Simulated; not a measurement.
What settings do to one calculation: Be started on a S site in zincblende BeS, 16 atoms, charge 0

unnamed code (PAW, plane waves), atoms fixed. The base input:

```yaml
crystal:
  lattice:
    - [0.000000, 4.837996, 4.837996]
    - [4.837996, 0.000000, 4.837996]
    - [4.837996, 4.837996, 0.000000]
  atoms:
    - { symbol: Be, position: [0.999799, 0.005081, 0.016592] }
    - { symbol: Be, position: [0.485192, 0.487627, 0.505180] }
    - { symbol: Be, position: [0.622069, 0.624979, 0.637754] }
    - { symbol: Be, position: [0.015919, 0.995065, 0.496686] }
    - { symbol: Be, position: [0.505115, 0.497634, 0.006846] }
    - { symbol: Be, position: [0.991966, 0.487625, 0.037871] }
    - { symbol: Be, position: [0.495640, 0.997109, 0.507911] }
    - { symbol: Be, position: [0.503179, 0.971829, 0.009681] }
    - { symbol: Be, position: [0.988209, 0.486745, 0.518222] }
    - { symbol: S, position: [0.117313, 0.127170, 0.129255] }
    - { symbol: S, position: [0.127538, 0.115170, 0.624653] }
    - { symbol: S, position: [0.630114, 0.629588, 0.121645] }
    - { symbol: S, position: [0.145861, 0.602601, 0.113565] }
    - { symbol: S, position: [0.624452, 0.117872, 0.617296] }
    - { symbol: S, position: [0.611816, 0.127293, 0.129673] }
    - { symbol: S, position: [0.119626, 0.627679, 0.621600] }
kpoints:
  mp_grid: { grid: [2, 2, 2], shift: [0.5, 0.5, 0.5] }
hamiltonian:
  xc: pbesol
scf:
  occupations: { method: fermi_dirac, width: 0.01 }
output:
  forces: true
  eigenvalues: true
  stress: true
  populations: true
```

Command:

```sh
dft run in.yaml --threads 7 --pin off --max-ram 13300MiB --runs-dir r --events-out ev --progress --plain
```

It converged in 7 iterations and 1 s of wall time on 7 threads of a Neoverse-V2 processor, on a host shared with other runs; peak host memory 0.66 GiB; largest force component 2.28 eV/Å, pressure 1.42 GPa. The cutoff was the default, 420 eV. The base isn't a converged reference: it has few k points, and its atoms are unrelaxed. Each run below changes the keys shown and caps the iterations.

```csv
run,changed,ending,iterations,free energy less the base (meV per atom),rms change of forces (eV/Å),change of pressure (GPa),"wall time (s, shared host)"
1,"width 0.2 eV, max_iter 90",converged,7,-15.3,0.047,0.07,0.9 CPU
2,"mixing beta 1.5, max_iter 9",refused,–,–,–,–,–
3,"xc rpbe, xc_grid 3 (2 is the default), width 1.0 eV, max_iter 50",converged,8,other zero,0.279,5.95,1.2 CPU
4,"dr2_threshold 0.001, occupations methfessel_paxton, max_iter 80",converged,4,0.4,0.006,0.00,0.8 CPU
5,"ecutrho_ratio 2, max_iter 90, total_charge 2",converged,14,other zero,0.915,3.60,1.1 CPU
6,"max_iter 70, total_charge 6",converged,12,other zero,1.062,11.26,1 CPU
7,"initial_magnetization 8, ecutwfc 400 eV, max_iter 60",converged,18,-3.8,0.018,0.01,2.5 CPU
8,"accuracy low, xc hf, initial_magnetization 8, max_iter 50",converged,26,other zero,0.552,8.67,160 CPU
9,"width 0.001 eV, ecutrho_ratio 6, dispersion d3bjatm, max_iter 70",converged,7,other zero,0.009,-2.08,1.1 CPU
10,"occupations fixed, dr2_threshold 0.01, max_iter 80",converged,6,3.6,0.029,0.11,1.1 CPU
```

«Other zero»: another functional, charge or dispersion term moves the zero of energy, so the difference says nothing of accuracy.

Runs with exact exchange count the iterations of all their loops.

**Question.** Which changes leave the result alone, and which of the same physical model moves the forces most?

**Answer.** None leaves the forces within 0.002 eV/Å. Run 1 (width 0.2 eV, max_iter 90) moves them most among the runs with the same functional, charge and dispersion term, by 0.047 eV/Å.

**Question.** Why did some runs give no result?

**Answer.** - run 2: invalid value for `scf.mixing.beta`: must be finite and in (0, 1]; got 1.5
